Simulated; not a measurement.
Squeezing ZnS (wurtzite type)

```xyz
4
Lattice="3.8452 0.0000 0.0000 -1.9226 3.3300 0.0000 0.0000 0.0000 6.3055" Properties=species:S:1:pos:R:3 pbc="T T T"
Zn    0.0000    2.2200    0.0046
Zn    1.9226    1.1100    3.1573
S     0.0000    2.2200    2.3663
S     1.9226    1.1100    5.5191
```

The cell comes from a relaxation on PAW files under the same functional, begun from a prototype that needn't be the stable phase.

Its volume is scaled, and at each volume shape and atoms are relaxed on PAW files; all methods then take that cell.

Level of theory: DFT with PBE, scalar-relativistic, in the program; a Γ-centred 10×10×6 k mesh, Fermi–Dirac smearing of 0.05 eV, no spin polarisation. LAPW: all electrons, basis error target 1 meV/atom; PAW: frozen-core files, cutoff 420 eV.

Energies are extrapolated to zero smearing and count from the unscaled cell; pressure is positive in compression; gaps take the mesh and a band path. No temperature or zero-point motion is included.

| V/V0 | V (Å³/atom) | P LAPW (GPa) | ΔE LAPW (eV/atom) | P PAW − LAPW (GPa) | ΔE PAW − LAPW (meV/atom) | gap (eV) | space group | shortest distance (Å) |
| --- | --- | --- | --- | --- | --- | --- | --- | --- |
| 1.00 | 20.18 | 0.01 | 0.000 | -0.01 | 0.0 | 2.08 | P6_3mc | 2.357 |
| 0.94 | 18.97 | 4.91 | 0.018 | -0.01 | -0.1 | – | P6_3mc | 2.309 |
| 0.88 | 17.76 | ? | 0.079 | 0.00 | -0.1 | – | P6_3mc | 2.259 |
| 0.80 | 16.15 | 25.2 | 0.260 | 0.00 | -0.1 | – | P6_3mc | ? |
| 0.72 | 14.53 | 46.4 | 0.612 | 0.00 | 0.0 | – | P6_3mc | 2.103 |
| 0.64 | 12.92 | 78.5 | 1.233 | 0.01 | 0.1 | 1.21 | P6_3mc | 2.010 |

**Question.** What belongs in the row "0.88", column "P LAPW (GPa)"?

**Answer.** 11.71.

**Question.** Fill in "shortest distance (Å)" for the row "0.80".

**Answer.** 2.186.

**Question.** Fit the Vinet equation to the LAPW pressures over the whole range, with residuals weighted by 1/(|P| + 0.03·Pmax).

**Answer.** V0 = 20.19 Å³/atom, B0 = 69.4 GPa and B0′ = 4.44, and the fit misses no point by more than 0.62 GPa. A fit over so wide a range pins B0 less well than one near rest.

**Question.** From the table, what is the rise of the enthalpy H = E + pV up to the last row, and how stiff is the crystal between the last two rows?

**Answer.** ΔH = 1.233 eV + (78.5 GPa × 12.92 Å³ − 0.01 GPa × 20.18 Å³) × 0.006242 eV/(GPa·Å³) = 7.56 eV/atom, of which pV makes 84 %. The mean bulk modulus there is −ΔP/Δln V = 272 GPa.

**Question.** How do the Löwdin populations by LAPW change from the unscaled cell to the last row?

**Answer.** Zn 4s 0.76 → 0.70, Zn 3d 9.98 → 9.93, S 3s 1.86 → 1.78, S 3p 5.20 → 5.32 electrons an atom. These are projections on the shells that the free atoms fill; 0.42 e a cell lies outside them at the start and 0.59 e at the end.

Time and hardware: 12 timed runs behind this (inputs of 4 atoms) needed 6.1 to 89 s of wall time each (median 41 s), on one thread of Intel Xeon Platinum 8375C (Ice Lake). Launch command: `dft run input.yaml --threads 1 --pin off --max-ram 3072MiB --backend cpu --events-out ev --progress --plain --runs-dir out`. The hosts were shared, and the program was a development build.
